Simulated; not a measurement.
Input

```yaml
crystal:
  lattice:
    - [0.0, 2.6960375582, 2.6960375582]
    - [2.6960375582, 0.0, 2.6960375582]
    - [2.6960375582, 2.6960375582, 0.0]
  atoms:
    - { symbol: Mn, position: [0.125, 0.125, 0.125], spin: 2.48 }
    - { symbol: Mn, position: [0.875, 0.875, 0.875], spin: -2.48 }
hamiltonian:
  xc: revpbe
  pseudopotentials:
    kind: paw
    paw:
      Mn: "pseudopotentials/Mn.paw"
basis:
  ecutwfc: 420
  fft_grid_basis: typed
kpoints:
  mp_grid: { grid: [12, 12, 12], shift: [0, 0, 0] }
magnetization:
  spin_polarized: true
scf:
  occupations: { method: fermi_dirac, width: 0.05 }
  lower_state_search: "off"
output:
  stress: true
```

Terminal output

```
Engine: dft, aarch64-unknown-linux-gnu
Pseudopotentials: kind: paw
Pseudopotential: Mn, paw, valence charge 15, recommended cutoff 420 eV (normal) 
Functional definition: revPBE
  parameter kappa = 1.245
  parameter beta = 0.06672455060314922
  exchange = pbe_x(kappa = kappa, mu = beta*pi^2/3)
  correlation = pbe_c(beta = beta)
Crystal: 2 atoms, lattice volume = 39.193 Å³
Basis set: ecut = 420 eV, 749 PW (Γ)
Bands: 22, of which v1, the nominal top of the filled ones, is band 15 counted from 1 (14 counted from 0)
Symmetry: 24 space group operations
Space group: F-43m (ITA 216), of the structure as read, at distance tolerance 3.4e-5 Å
Magnetic group: BNS 227.130 (UNI 1632), of the structure as read, at distance tolerance 3.4e-5 Å
k-points: 72 of 1728 (time reversal used)
Non-local potential: Mn, projectors of the file, l = 0: 3, l = 1: 2, l = 2: 3, l = 3: 1
PAW form: soft (Blöchl's): semilocal exchange-correlation on the pseudo side does not see the compensation charge
PAW frozen core: Mn, regenerated for the run's functional, and the local potential with it (the file was generated under x = pbe(κ = 0.804, μ = 0.2195149727645171), c = pbe(β = 0.06672455060314922))
PAW one-centre angular grid: Mn, 590 points (default); XC on 64 Gauss nodes
Initial density: superposition of atomic densities (chi_scale 0.1, normalization cell)
Starting moments: Σ|m| = 4.96 μB on 2 of 2 sites
Starting magnetic order: antiferromagnet; an inversion exchanges its spin sublattices: spin-degenerate at every k-point
Initial wavefunctions: pseudopotential atomic-orbital guess
Functional: x = revpbe(κ = 1.245, μ = 0.2195149727645171), c = pbe(β = 0.06672455060314922)
iter 1 solved again at ethr=2.14e-3 eV; its pass at ethr=3.10e-3 eV (dr2=6.43e-1 eV) is discarded
SCF iter   1: F=—  HF=-7801.479668 eV  |F-HF|=—  |Δ(HF+E_count)|=         —  Δρ=2.61e-2 (↑2.61e-2 ↓2.61e-2)  dr2=6.46e-1  dr2_m=1.06e-1  M=-0.000 μB ∫|m|=5.075 μB  β_m=1.00  ethr=2.14e-3  ⟨swp⟩=1.0  Hψ=16388  notcnv=0
spin=Collinear: Kerker preconditioning applied to the charge; magnetization (m = ρ↑ − ρ↓) channel mixes plain (no charge-response kernel on spin).
SCF iter   2: F=—  HF=-7801.636138 eV  |F-HF|=—  |Δ(HF+E_count)|=   1.56e-1  Δρ=1.86e-2 (↑1.86e-2 ↓1.86e-2)  dr2=3.20e-1  dr2_m=5.17e-2  M=0.000 μB ∫|m|=5.432 μB  β_m=1.00  ethr=2.14e-3  ⟨swp⟩=2.7  Hψ=5060  notcnv=0
SCF iter   3: F=—  HF=-7801.628957 eV  |F-HF|=—  |Δ(HF+E_count)|=   7.18e-3  Δρ=8.93e-3 (↑8.92e-3 ↓8.93e-3)  dr2=6.05e-2  dr2_m=1.44e-2  M=0.000 μB ∫|m|=5.617 μB  β_m=1.00  ethr=1.07e-3  ⟨swp⟩=2.0  Hψ=4716  notcnv=0
SCF iter   4: F=—  HF=-7801.658815 eV  |F-HF|=—  |Δ(HF+E_count)|=   2.99e-2  Δρ=5.72e-3 (↑5.72e-3 ↓5.70e-3)  dr2=4.24e-3  dr2_m=9.44e-3  M=-0.000 μB ∫|m|=5.752 μB  β_m=1.00  ethr=2.02e-4  ⟨swp⟩=2.3  Hψ=5814  notcnv=0  defer=6
SCF iter   5: F=—  HF=-7801.695058 eV  |F-HF|=—  |Δ(HF+E_count)|=   3.62e-2  Δρ=3.76e-3 (↑3.73e-3 ↓3.76e-3)  dr2=2.10e-3  dr2_m=4.03e-3  M=0.000 μB ∫|m|=5.837 μB  β_m=1.00  ethr=1.41e-5  ⟨swp⟩=2.3  Hψ=5157  notcnv=0  defer=10
SCF iter   6: F=—  HF=-7801.724158 eV  |F-HF|=—  |Δ(HF+E_count)|=   2.91e-2  Δρ=2.63e-3 (↑2.63e-3 ↓2.42e-3)  dr2=3.30e-4  dr2_m=2.14e-3  M=-0.000 μB ∫|m|=5.899 μB  β_m=0.30  ethr=7.00e-6  ⟨swp⟩=2.0  Hψ=6530  notcnv=0  defer=16
Mixer restart at iter 6: flushing history
spin-set hold released at iteration 6 (site moments contracting): the magnetisation degrees of freedom join the quasi-Newton model from the next iteration; the mixer history was flushed
SCF iter   7: F=—  HF=-7801.746962 eV  |F-HF|=—  |Δ(HF+E_count)|=   2.28e-2  Δρ=3.62e-3 (↑3.34e-3 ↓3.62e-3)  dr2=1.58e-4  dr2_m=4.31e-3  M=0.000 μB ∫|m|=5.939 μB  β_m=0.52  ethr=1.10e-6  ⟨swp⟩=2.0  Hψ=5457  notcnv=0  defer=16
SCF iter   8: F=—  HF=-7801.775657 eV  |F-HF|=—  |Δ(HF+E_count)|=   2.87e-2  Δρ=6.43e-3 (↑6.43e-3 ↓8.12e-4)  dr2=1.68e-2  dr2_m=3.81e-3  M=-0.009 μB ∫|m|=6.071 μB  β_m=0.68  ethr=5.27e-7  ⟨swp⟩=2.6  Hψ=6482  notcnv=0  defer=16
SCF iter   9: F=—  HF=-7801.782214 eV  |F-HF|=—  |Δ(HF+E_count)|=   6.56e-3  Δρ=1.00e-2 (↑5.61e-3 ↓1.00e-2)  dr2=9.91e-2  dr2_m=1.87e-3  M=0.022 μB ∫|m|=6.129 μB  β_m=0.53  ethr=5.27e-7  ⟨swp⟩=2.9  Hψ=7432  notcnv=0  defer=21  recentre
SCF iter  10: F=—  HF=-7801.776669 eV  |F-HF|=—  |Δ(HF+E_count)|=   5.55e-3  Δρ=1.86e-3 (↑1.86e-3 ↓9.76e-4)  dr2=6.08e-4  dr2_m=6.05e-4  M=-0.001 μB ∫|m|=6.156 μB  β_m=0.51  ethr=5.27e-7  ⟨swp⟩=2.6  Hψ=7167  notcnv=0  defer=29
SCF iter  11: F=—  HF=-7801.776766 eV  |F-HF|=—  |Δ(HF+E_count)|=   9.76e-5  Δρ=1.56e-4 (↑1.44e-4 ↓1.56e-4)  dr2=3.69e-5  dr2_m=2.87e-6  M=0.000 μB ∫|m|=6.176 μB  β_m=0.76  ethr=5.27e-7  ⟨swp⟩=2.0  Hψ=5631  notcnv=0  defer=29
SCF iter  12: F=—  HF=-7801.776766 eV  |F-HF|=—  |Δ(HF+E_count)|=   5.09e-7  Δρ=8.06e-5 (↑8.06e-5 ↓7.96e-5)  dr2=1.41e-5  dr2_m=4.51e-7  M=0.000 μB ∫|m|=6.178 μB  β_m=0.88  ethr=1.23e-7  ⟨swp⟩=1.0  Hψ=3137  notcnv=0  defer=29
SCF iter  13: F=—  HF=-7801.776764 eV  |F-HF|=—  |Δ(HF+E_count)|=   1.31e-6  Δρ=4.22e-5 (↑4.22e-5 ↓4.00e-5)  dr2=1.61e-6  dr2_m=1.68e-8  M=-0.000 μB ∫|m|=6.179 μB  β_m=0.94  ethr=4.71e-8  ⟨swp⟩=2.0  Hψ=4139  notcnv=0  defer=29
SCF iter  14: F=—  HF=-7801.776764 eV  |F-HF|=—  |Δ(HF+E_count)|=   9.15e-9  Δρ=9.70e-6 (↑9.70e-6 ↓8.83e-6)  dr2=1.50e-7  dr2_m=5.65e-10  M=0.000 μB ∫|m|=6.179 μB  β_m=0.97  ethr=5.36e-9  ⟨swp⟩=2.0  Hψ=4201  notcnv=0  defer=29
SCF iter  15: F=-7801.776764 eV  HF=-7801.776764 eV  |F-HF|=2.37e-9  |Δ(HF+E_count)|=   2.05e-9  Δρ=3.50e-6 (↑3.50e-6 ↓2.40e-6)  dr2=1.19e-8  dr2_m=8.33e-10  M=0.000 μB ∫|m|=6.179 μB  ethr=3.33e-10  ⟨swp⟩=3.1  Hψ=8123  notcnv=0
SCF 1 converged in 15 iterations: F = -7801.776764 eV  dr2 = 1.19e-8
SCF converged after 15 iterations
Magnetization: 0.0000 μB (15.0000 up, 15.0000 down)
Absolute magnetization: 6.1791 μB (∫|ρ↑−ρ↓|, with the PAW one-centre terms)
Spin contamination: 2.4365 ħ² per cell (⟨S²⟩ above its minimum at these occupations)
Per-site moments (μB) at R_I (Å): [(2.7901862273214046, 0.9631202686702439), (-2.790184514151782, 0.9631202686702439)]
Free energy (F): -7801.776764 eV
Harris-Foulkes:  -7801.776764 eV  (|F-HF|=2.37e-9)
Internal energy: -7801.770517 eV  (E = F + TS)
E sigma→0 (E₀):  -7801.773641 eV
Entropy (-TS):   -0.006248 eV (-3.124 meV/atom)
Fermi energy:    10.106379 eV
--- Per-component energies (eV) ---
  E_band       = -629.866285
  E_kinetic    = 604.566331
  E_local      = -4813.348252  (includes V_loc(G=0)·N_el)
  E_nonlocal   = 489.024465
  E_hartree    = 1989.545771
  E_xc         = -224.175577
  E_vxc        = -286.196411  (∫ρ·V_xc dr)
  E_paw        = -2610.562758  (= ΣΔE_a)
  E_vpaw       = -603.011046  (= ΣTr[D̂ρ^β])
  E_aug_tail   = -0.000020  (compensation charges beyond the density's cutoff)
  E_ewald      = -3236.749414
  E_core_change = -0.071063  (= ΣΔE_core)
  E_smearing   = -0.006248  (= −TS)
  E_closure    = -0.000000  (closes the sum)
  Σ components = -7801.776764   (vs F -7801.776764, Δ=0.00e0)
--- Stress (GPa, compression-positive) ---
       -2.462211      -0.000000       0.000000
        0.000000      -2.462211      -0.000000
        0.000000      -0.000000      -2.462211
  P = ⅓ Tr σ = -2.4622 GPa (-24.622 kbar)
```

The revPBE equation of state behind this (2 atoms in its input) took 9.4 s on 2 threads of Arm Neoverse V1. The host was shared, and the program was a development build.
